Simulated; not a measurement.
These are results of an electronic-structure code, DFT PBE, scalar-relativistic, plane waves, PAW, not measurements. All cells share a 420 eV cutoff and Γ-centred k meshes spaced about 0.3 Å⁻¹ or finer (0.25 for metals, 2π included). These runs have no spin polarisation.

All energies are static (0 K, no zero-point motion).

Two forms of TiGa₂S₄ were relaxed alike.

A.

```xyz
7
Lattice="3.6385 0.0000 0.0000 -1.8192 3.1510 0.0000 0.0000 0.0000 13.4195" Properties=species:S:1:pos:R:3 pbc="T T T"
Ti    0.0000    0.0000    0.0000
Ga    1.8192    1.0503    9.7714
Ga    0.0000    2.1007    3.6480
S     1.8192    1.0503   12.0505
S     0.0000    2.1007    8.7375
S     0.0000    2.1007    1.3690
S     1.8192    1.0503    4.6820
```

B.

```xyz
14
Lattice="0.0000 5.1848 5.1848 5.1848 0.0000 5.1848 5.1848 5.1848 0.0000" Properties=species:S:1:pos:R:3 pbc="T T T"
Ti    5.1848    5.1848    5.1848
Ti    7.7772    7.7772    7.7772
Ga    1.2962    3.8886    3.8886
Ga    3.8886    1.2962    3.8886
Ga    1.2962    1.2962    1.2962
Ga    3.8886    3.8886    1.2962
S     3.8388    6.5308    6.5308
S     6.5308    6.5308    3.8388
S     6.5308    3.8388    6.5308
S     3.8388    3.8388    3.8388
S     6.4312    9.1232    6.4312
S     6.4312    6.4312    9.1232
S     9.1232    9.1232    9.1232
S     9.1232    6.4312    6.4312
```

Question: Which form is favoured at zero pressure, and by what margin per atom?

Answer: A is lower, by 146 meV/atom. A has space group P-3m1 (No. 164), 22.0 Å³/atom and no gap on its mesh; B has the spinel type, space group Fd-3m (No. 227), 19.9 Å³/atom and no gap. Counting S atoms around Ga and Ti (those within 1.25 times the shortest such distance or 1.15 times the sum of covalent radii, 1.27 where that leaves under three), A has Ti 6, Ga 4 and B has Ti 4, Ga 6. In A, Ti is surrounded by 6 S at 2.51 Å; around Ga lie 4 S at 2.28–2.34 Å; S on its first site is surrounded by 1 Ga at 2.28 Å and 3 Ti at 2.51 Å; 1 more site not described. In B, around Ti lie 4 S at 2.33 Å; around Ga lie 6 S at 2.54 Å; around S lie 1 Ti at 2.33 Å and 3 Ga at 2.54 Å. Both come from trial cells of a structure search, whose lowest cell (P3m1, 24.0 Å³/atom) lies 62 meV/atom below the lower of the two.

Weakly bound directions are ill-defined at this level, which has no dispersion term (P-3m1), and this can change margins and order among such cells. Trial moments fell under 0.15 μB along the way in Fd-3m; another start might hold them. With atoms moved at random, A came back. B had no clear such test and can be a saddle point. Some types were kept out of the candidates beforehand, so the set may lack a known form.

Timing: 4 of the runs behind this (PBE cell relaxation; inputs of 7 to 14 atoms) took 3.2 to 15 min of wall time each, on one thread of AMD EPYC (Zen 3). Launch command: `dft run input.yaml --threads 1 --pin off --max-ram 2560MiB --backend cpu --events-out ev --progress --plain --runs-dir out`. The hosts were shared, so the times are rough. The program was a development build.
